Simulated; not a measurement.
A relaxation computed with an electronic-structure code, from input to last step.

```yaml
crystal:
  lattice:
    - [0.0, 3.4450739399, 3.4450739399]
    - [3.4450739399, 0.0, 3.4450739399]
    - [3.4450739399, 3.4450739399, 0.0]
  atoms:
    - { symbol: Pt, position: [0.5, 0.5, 0.5] }
    - { symbol: Pt, position: [0.75, 0.75, 0.75] }
    - { symbol: C, position: [0.625, 0.625, 0.625] }
    - { symbol: C, position: [0.125, 0.625, 0.625] }
    - { symbol: C, position: [0.625, 0.625, 0.125] }
    - { symbol: C, position: [0.625, 0.125, 0.625] }
basis:
  ecutwfc: 420
kpoints:
  mp_grid: { grid: [4, 4, 4] }
hamiltonian:
  xc: pbe
scf:
  occupations: { method: gaussian, width: 0.1 }
  lower_state_search: "off"
output:
  forces: true
  stress: true
  eigenvalues: true
relax:
  adjacent_minimum: "off"
  f_tol: 0.04
  max_steps: 70
  cell: { stress_tol: 0.4 }
```

```bash
dft run input.yaml --threads 1 --pin off --max-ram 2560MiB --backend cpu --events-out ev --progress --plain --runs-dir out
```

Level of theory: DFT PBE, scalar-relativistic, plane waves, PAW.

Of 12 frames 10 are shown, positions in Å and forces in eV/Å; the SCF threshold varies from step to step. Steps run on the plane waves of an earlier cell, with a Pulay correction in the pressure. The basis is chosen afresh for the last frame, the zero of the energies, and at times for earlier ones too; energy and pressure step there, also at an unchanged geometry. Here that happened at steps 8 (-271 meV/atom, 11.1 GPa), 12 (-4 meV/atom, 0.0 GPa); the frames before carry an error of that size.

```xyz
6
Lattice="0.0000 3.4451 3.4451 3.4451 0.0000 3.4451 3.4451 3.4451 0.0000" Properties=species:S:1:pos:R:3:forces:R:3 pbc="T T T" step=1 free_energy_over_end_meV_per_atom=6146.26 pressure_GPa=249.53
Pt    3.4451    3.4451    3.4451    0.0000    0.0000    0.0000
Pt    5.1676    5.1676    5.1676    0.0000    0.0000    0.0000
C     4.3063    4.3063    4.3063    0.0000    0.0000    0.0000
C     4.3063    2.5838    2.5838    0.0000    0.0000    0.0000
C     2.5838    2.5838    4.3063    0.0000    0.0000    0.0000
C     2.5838    4.3063    2.5838    0.0000    0.0000    0.0000
6
Lattice="0.0000 3.6130 3.6130 3.6130 0.0000 3.6130 3.6130 3.6130 0.0000" Properties=species:S:1:pos:R:3:forces:R:3 pbc="T T T" step=2 free_energy_over_end_meV_per_atom=3575.58 pressure_GPa=152.59
Pt    3.6130    3.6130    3.6130    0.0000    0.0000    0.0000
Pt    5.4195    5.4195    5.4195    0.0000    0.0000    0.0000
C     4.5163    4.5163    4.5163    0.0000    0.0000    0.0000
C     4.5163    2.7098    2.7098    0.0000    0.0000    0.0000
C     2.7098    2.7098    4.5163    0.0000    0.0000    0.0000
C     2.7098    4.5163    2.7098    0.0000    0.0000    0.0000
6
Lattice="0.0000 3.7807 3.7807 3.7807 0.0000 3.7807 3.7807 3.7807 0.0000" Properties=species:S:1:pos:R:3:forces:R:3 pbc="T T T" step=3 free_energy_over_end_meV_per_atom=1900.12 pressure_GPa=87.79
Pt    3.7807    3.7807    3.7807    0.0000    0.0000    0.0000
Pt    5.6711    5.6711    5.6711    0.0000    0.0000    0.0000
C     4.7259    4.7259    4.7259    0.0000    0.0000    0.0000
C     4.7259    2.8355    2.8355    0.0000    0.0000    0.0000
C     2.8355    2.8355    4.7259    0.0000    0.0000    0.0000
C     2.8355    4.7259    2.8355    0.0000    0.0000    0.0000
6
Lattice="0.0000 4.1209 4.1209 4.1209 0.0000 4.1209 4.1209 4.1209 0.0000" Properties=species:S:1:pos:R:3:forces:R:3 pbc="T T T" step=5 free_energy_over_end_meV_per_atom=424.69 pressure_GPa=13.24
Pt    4.1209    4.1209    4.1209    0.0000    0.0000    0.0000
Pt    6.1814    6.1814    6.1814    0.0000    0.0000    0.0000
C     5.1512    5.1512    5.1512    0.0000    0.0000    0.0000
C     5.1512    3.0907    3.0907    0.0000    0.0000    0.0000
C     3.0907    3.0907    5.1512    0.0000    0.0000    0.0000
C     3.0907    5.1512    3.0907    0.0000    0.0000    0.0000
6
Lattice="0.0000 4.2288 4.2288 4.2288 0.0000 4.2288 4.2288 4.2288 0.0000" Properties=species:S:1:pos:R:3:forces:R:3 pbc="T T T" step=6 free_energy_over_end_meV_per_atom=361.59 pressure_GPa=-1.53
Pt    4.2288    4.2288    4.2288    0.0000    0.0000    0.0000
Pt    6.3432    6.3432    6.3432    0.0000    0.0000    0.0000
C     5.2860    5.2860    5.2860    0.0000    0.0000    0.0000
C     5.2860    3.1716    3.1716    0.0000    0.0000    0.0000
C     3.1716    3.1716    5.2860    0.0000    0.0000    0.0000
C     3.1716    5.2860    3.1716    0.0000    0.0000    0.0000
6
Lattice="0.0000 4.2165 4.2165 4.2165 0.0000 4.2165 4.2165 4.2165 0.0000" Properties=species:S:1:pos:R:3:forces:R:3 pbc="T T T" step=7 free_energy_over_end_meV_per_atom=360.26 pressure_GPa=0.06
Pt    4.2165    4.2165    4.2165    0.0000    0.0000    0.0000
Pt    6.3247    6.3247    6.3247    0.0000    0.0000    0.0000
C     5.2706    5.2706    5.2706    0.0000    0.0000    0.0000
C     5.2706    3.1624    3.1624    0.0000    0.0000    0.0000
C     3.1624    3.1624    5.2706    0.0000    0.0000    0.0000
C     3.1624    5.2706    3.1624    0.0000    0.0000    0.0000
6
Lattice="0.0000 4.2165 4.2165 4.2165 0.0000 4.2165 4.2165 4.2165 0.0000" Properties=species:S:1:pos:R:3:forces:R:3 pbc="T T T" step=8 free_energy_over_end_meV_per_atom=89.33 pressure_GPa=11.16
Pt    4.2165    4.2165    4.2165    0.0000    0.0000    0.0000
Pt    6.3247    6.3247    6.3247    0.0000    0.0000    0.0000
C     5.2706    5.2706    5.2706    0.0000    0.0000    0.0000
C     5.2706    3.1624    3.1624    0.0000    0.0000    0.0000
C     3.1624    3.1624    5.2706    0.0000    0.0000    0.0000
C     3.1624    5.2706    3.1624    0.0000    0.0000    0.0000
6
Lattice="0.0000 4.3595 4.3595 4.3595 0.0000 4.3595 4.3595 4.3595 0.0000" Properties=species:S:1:pos:R:3:forces:R:3 pbc="T T T" step=10 free_energy_over_end_meV_per_atom=3.91 pressure_GPa=0.55
Pt    4.3595    4.3595    4.3595    0.0000    0.0000    0.0000
Pt    6.5393    6.5393    6.5393    0.0000    0.0000    0.0000
C     5.4494    5.4494    5.4494    0.0000    0.0000    0.0000
C     5.4494    3.2696    3.2696    0.0000    0.0000    0.0000
C     3.2696    3.2696    5.4494    0.0000    0.0000    0.0000
C     3.2696    5.4494    3.2696    0.0000    0.0000    0.0000
6
Lattice="0.0000 4.3683 4.3683 4.3683 0.0000 4.3683 4.3683 4.3683 0.0000" Properties=species:S:1:pos:R:3:forces:R:3 pbc="T T T" step=11 free_energy_over_end_meV_per_atom=3.95 pressure_GPa=0.04
Pt    4.3683    4.3683    4.3683    0.0000    0.0000    0.0000
Pt    6.5524    6.5524    6.5524    0.0000    0.0000    0.0000
C     5.4603    5.4603    5.4603    0.0000    0.0000    0.0000
C     5.4603    3.2762    3.2762    0.0000    0.0000    0.0000
C     3.2762    3.2762    5.4603    0.0000    0.0000    0.0000
C     3.2762    5.4603    3.2762    0.0000    0.0000    0.0000
6
Lattice="0.0000 4.3683 4.3683 4.3683 0.0000 4.3683 4.3683 4.3683 0.0000" Properties=species:S:1:pos:R:3:forces:R:3 pbc="T T T" step=12 free_energy_over_end_meV_per_atom=0.00 pressure_GPa=0.01
Pt    4.3683    4.3683    4.3683    0.0000    0.0000    0.0000
Pt    6.5524    6.5524    6.5524    0.0000    0.0000    0.0000
C     5.4603    5.4603    5.4603    0.0000    0.0000    0.0000
C     5.4603    3.2762    3.2762    0.0000    0.0000    0.0000
C     3.2762    3.2762    5.4603    0.0000    0.0000    0.0000
C     3.2762    5.4603    3.2762    0.0000    0.0000    0.0000
```

The start puts this composition into another compound's structure type, which needn't suit it. The cell swells from 13.6 to 27.8 Å³ an atom, so the end can be far from any stable crystal. At the end the space group is Fd-3m (tolerance 0.05 Å).

It took 15 s on 1 thread of Intel(R) Xeon(R) 6975P-C (Granite Rapids), with other jobs on the host, peak memory 0.48 GiB.

The k mesh is coarse. Spin–orbit coupling is left out, which can shift energies with elements as heavy as these.